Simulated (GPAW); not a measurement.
Crystal: CoS.

```
CELL_PARAMETERS angstrom
3.45552 0.00000 0.00000
-1.72776 2.99257 0.00000
0.00000 0.00000 3.37242
ATOMIC_POSITIONS crystal
Co 0.00000 0.00000 0.00000
S 0.66667 0.33333 0.50000
```

Measurements of this composition are mostly on another form, of space group No. 194.

```yaml
Program: GPAW 26.7.0
Task: relaxation of cell and atoms
Functional: LDA
Potentials_or_basis: the program's PAW data sets (release 1.2.1) made for this functional
Cutoff: 600 eV
Basis: pw
k_mesh: 7 × 7 × 6
Occupations: fermi-dirac, width 0.05 eV
Spin: collinear spin, ferromagnetic start
Starting_moments: "[2.0, 0.0] μB"
```

At the start: pressure -24.7 GPa; volume 17.44 Å³/atom.

How do energy, volume and symmetry change on relaxing?

Over 11 steps the energy falls by 692.3 meV/atom and the volume is 11.86 Å³/atom (-32.0 %); space group P-6m2 (No. 187, to 0.05 Å); moment 0.38 μB per cell.

Step by step:
| step | energy change (eV) | largest force (eV/Å) | pressure (GPa) | volume (Å³) |
| --- | --- | --- | --- | --- |
| 1 | 0.0000 | 0.0000 | -24.65 | 34.87 |
| 2 | -0.3058 | 0.0000 | -24.41 | 32.93 |
| 3 | -1.2843 | 0.0000 | -13.63 | 25.96 |
| 4 | -1.2339 | 0.0000 | 22.35 | 21.54 |
| 5 | -1.3832 | 0.0000 | -2.06 | 23.97 |
| 6 | -1.3841 | 0.0000 | -0.16 | 23.72 |
| 7 | -1.3840 | 0.0000 | 0.15 | 23.69 |
| 8 | -1.3841 | 0.0000 | 0.36 | 23.66 |
| 9 | -1.3842 | 0.0000 | 0.46 | 23.66 |
| 10 | -1.3844 | 0.0000 | 0.27 | 23.70 |
| 11 | -1.3846 | 0.0000 | 0.07 | 23.73 |

Final structure:
```yaml
crystal:
  lattice:
    - [3.10407, 0.00000, 0.00000]
    - [-1.55204, 2.68820, 0.00000]
    - [0.00000, 0.00000, 2.84363]
  atoms:
    - { symbol: Co, position: [0.00000, 0.00000, 0.00000] }
    - { symbol: S, position: [0.66667, 0.33333, 0.50000] }
```

Caveat: each step starts from the last one's moments, so a moment once lost doesn't come back; the real-space grid changes only in steps as the cell moves; the volume moved by over 15 % at a fixed basis, so the end points are rough.

Run time: the LDA cell relaxation behind this (2 atoms in its input) took 4.5 min of wall time on one thread of Arm Neoverse V1. The host was shared with other jobs, which can slow a run.
